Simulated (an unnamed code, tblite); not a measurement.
# TlAgS₂ with GFN2-xTB from a Python script

These are simulated results from tblite 0.8.0, not measurements. The cell was built from a prototype and was relaxed with r2SCAN in plane waves (unnamed code). It may be hypothetical. All runs are without spin polarisation.

The symmetry is Pmc2_1 (No. 26, orthorhombic); conventional cell a = 4.127 Å, b = 7.285 Å, c = 6.846 Å, 25.73 Å³ an atom. Ag is surrounded by 4 S at 2.54–2.55 Å; Tl is surrounded by 4 S at 2.56–2.58 Å; S is surrounded by 2 Ag at 2.54–2.55 Å and 2 Tl at 2.58 Å; S is surrounded by 2 Ag at 2.54 Å and 2 Tl at 2.56–2.57 Å.

tblite solves periodic systems at the zone centre alone, so the script builds a cluster of 2×2×2 conventional cells (64 atoms), which folds in a coarse mesh of k points.

run.py reads:

```python
import json
from ase import Atoms
from ase.build import make_supercell
from ase.units import Bohr, GPa, Hartree
from tblite.interface import Calculator

atoms = Atoms(['Ag', 'Tl', 'Tl', 'Ag', 'S', 'S', 'S', 'S'],
              cell=[[4.126731, -0.0, 0.0], [-0.0, 7.285011, -0.0], [0.0, -0.0, 6.846387]],
              scaled_positions=[[0.0, 0.332099, -0.004323], [0.5, 0.838744, 0.002718], [0.5, 0.161256, 0.502718], [-0.0, 0.667901, 0.495677], [0.0, 0.339229, 0.624653], [0.5, 0.830422, 0.626952], [0.5, 0.169578, 0.126952], [-0.0, 0.660771, 0.124653]],
              pbc=True)
cluster = make_supercell(atoms, [[2, 0, 0], [0, 2, 0], [0, 0, 2]])
calc = Calculator('GFN2-xTB', cluster.numbers, cluster.positions / Bohr, lattice=cluster.cell[:] / Bohr, periodic=cluster.pbc)
calc.set('temperature', 0.02 / Hartree)
calc.set('max-iter', 150)
res = calc.singlepoint()
levels = res.get('orbital-energies') * Hartree
nv = round(res.get('orbital-occupations').sum() / 2)
cells = len(cluster) // len(atoms)
out = {'energy_per_cell': res.get('energy') * Hartree / cells, 'homo': levels[nv - 1], 'lumo': levels[nv],
       'stress': (-res.get('virial') * Hartree / cluster.get_volume() / GPa).tolist(), 'charges': res.get('charges')[:len(atoms)].tolist(), 'electrons': 2 * nv / cells}
json.dump(out, open('results.json', 'w'))
for key, value in out.items():
    print(key, value)
```

Command: `python run.py`.

Output:

```
------------------------------------------------------------
  cycle        total energy    energy error   density error
------------------------------------------------------------
      1     -193.2424099107  -1.9348438E+02   2.6324231E-01
      2     -194.3939002906  -1.1514904E+00   1.0636390E-01
      3     -194.4535255353  -5.9625245E-02   6.8237714E-02
      4     -194.4485962320   4.9293033E-03   2.4934496E-02
      5     -194.4751708606  -2.6574629E-02   9.1575702E-03
      6     -194.4632592230   1.1911638E-02   1.0447149E-02
      7     -194.4409400278   2.2319195E-02   1.5261892E-02
      8     -194.4715040482  -3.0564020E-02   8.9455586E-03
      9     -194.4685061561   2.9978921E-03   7.2176244E-03
     10     -194.4443181375   2.4188019E-02   1.2148752E-02
     11     -194.4688959413  -2.4577804E-02   7.9963978E-03
     12     -194.4783310730  -9.4351317E-03   2.9287234E-03
     13     -194.4768979570   1.4331160E-03   4.2248889E-03
     14     -194.4786119943  -1.7140373E-03   2.6793120E-03
     15     -194.4787872201  -1.7522575E-04   2.4823748E-03
     16     -194.4787512948   3.5925293E-05   2.5027920E-03
     17     -194.4785979118   1.5338296E-04   2.7022432E-03
     18     -194.4786946126  -9.6700833E-05   2.3548339E-03
     19     -194.4785914307   1.0318196E-04   1.8271936E-03
     20     -194.4782258302   3.6560049E-04   1.5378487E-03
     21     -194.4782966248  -7.0794560E-05   1.1415747E-03
     22     -194.4784686106  -1.7198587E-04   6.0730587E-04
     23     -194.4784428275   2.5783118E-05   6.0764502E-04
     24     -194.4784949438  -5.2116260E-05   3.4168073E-04
     25     -194.4785016990  -6.7552100E-06   2.0820965E-04
     26     -194.4785030376  -1.3385712E-06   1.6943685E-04
     27     -194.4785054107  -2.3731522E-06   9.7222863E-05
     28     -194.4785052885   1.2221005E-07   7.5417085E-05
     29     -194.4785064819  -1.1933552E-06   1.6122627E-05
     30     -194.4785064750   6.8250472E-09   1.1807283E-05
------------------------------------------------------------

energy_per_cell -661.5037141417995
homo -9.916631197362603
lumo -9.908510650144649
stress [[5.238020273258765, -3.5466637512818444e-09, -2.9108240473632957e-08], [-3.5466638222067784e-09, 4.62727995447883, -2.1424673802404612e-05], [-2.9108240440645272e-08, -2.142467380235393e-05, 4.25768343956098]]
charges [0.31342293623835726, 0.24818931620119344, 0.2481924236440638, 0.3134554070398869, -0.29476497528840306, -0.26691084897228107, -0.266935786759972, -0.294769084884241]
electrons 52.0
```

The cycle table is in hartree for the whole cluster, and the lines after it are in eV (the energy for one cell). The printed stress is in GPa and positive in compression, and the pressure is its mean diagonal.

GFN2-xTB gives a level spacing of 0.01 eV, too small to call a gap. On the same cell, plane-wave PBE (unnamed code, 6×4×4 k points and the special points) gives a level spacing of 0.01 eV, too small to call a gap and r2SCAN no gap at the points read; on shared hosts these took about 39 and 74 core-seconds on the 8-atom cell. Spin-orbit coupling, left out in all these runs, can cut or reorder the gap by tenths of an eV, up to about 1 eV with Pb or Bi.

The same script was run on cells scaled at fixed shape and fractional coordinates:

| volume (Å³/atom) | energy (meV/atom) | pressure (GPa, positive in compression) | gap (eV) |
| --- | --- | --- | --- |
| 22.64 | 164.3 | 13.09 | 0.00 |
| 24.18 | 62.0 | 8.34 | 0.00 |
| 25.73 | 0.0 | 4.71 | 0.01 |
| 27.27 | -31.0 | 2.05 | 0.01 |
| 28.82 | -39.1 | -0.24 | 0.02 |

A Birch-Murnaghan fit puts the minimum at 28.67 Å³/atom, 11.4 % above the given cell, with a bulk modulus of 34.9 GPa at fixed shape.

xTB was fitted mostly to molecules, and a small cluster samples few k points, so gaps, pressures and kinks along a curve can be far from a solid's.

Spin-orbit coupling is left out; in compounds of Pb, Bi, Tl or Hg it can lower a gap by up to about 1 eV, split its edges or invert the bands.
